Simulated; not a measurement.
Method: DFT PBE, scalar-relativistic, plane waves, PAW, and for the lanthanide a 4f-in-core norm-conserving potential. Several structures of DyZn from a search were relaxed, and the powder pattern of one of them was computed from 10° to 70° in 2θ (λ = 1.5406 Å).

Cu Kα1 powder pattern (kinematic, no thermal factors).
2θ (°) (relative intensity): 25.02 (18), 35.68 (100), 44.07 (6), 51.34 (18), 57.94 (8), 64.09 (36)

Question: Which structure gives it?
A.

Space group R-3m:H (No. 166). a = 3.610 Å, b = 3.610 Å, c = 13.255 Å, α = 90.00°, β = 90.00°, γ = 120.00°
```csv
atom,site,symmetry,x,y,z
Dy,3b,-3m,0.6667,0.3333,0.8333
Zn,3a,-3m,0.0000,0.0000,0.0000
```

B.

Space group Pm-3m (No. 221). a = 3.556 Å, b = 3.556 Å, c = 3.556 Å, α = 90.00°, β = 90.00°, γ = 90.00°
```
atom  site  symmetry       x       y       z
  Dy    1b      m-3m  0.5000  0.5000  0.5000
  Zn    1a      m-3m  0.0000  0.0000  0.0000
```

C.

Space group P6_3/mmc (No. 194). a = 4.977 Å, b = 4.977 Å, c = 4.558 Å, α = 90.00°, β = 90.00°, γ = 120.00°
| atom | site | symmetry | x | y | z |
| --- | --- | --- | --- | --- | --- |
| Dy | 2d | -6m2 | 0.3333 | 0.6667 | 0.7500 |
| Zn | 2b | -6m2 | 0.0000 | 0.0000 | 0.2500 |

Answer: B. Its strongest line, at 2θ = 35.68°, has d = λ/(2 sin θ) = 2.515 Å and is the (1 1 0) reflection of the conventional Pm-3m cell with a = 3.556 Å. The others have their strongest lines at 28.5° (P6_3/mmc); 31.6° (R-3m). In energy it is the lowest of those shown.

These are computed cells and needn't be stable.

The lanthanide is trivalent by construction, without f bands, f moments or other valences.

Time and hardware: 3 of the runs behind this (PBE cell relaxation; inputs of 2 to 4 atoms) took 28 s to 2.6 min of wall time each, on one thread of Arm Neoverse V1. Launch command: `dft run input.yaml --threads 1 --pin off --max-ram 2816MiB --backend cpu --events-out ev --progress --plain --runs-dir out`. The hosts were shared, so the times are rough. The program was a development build.
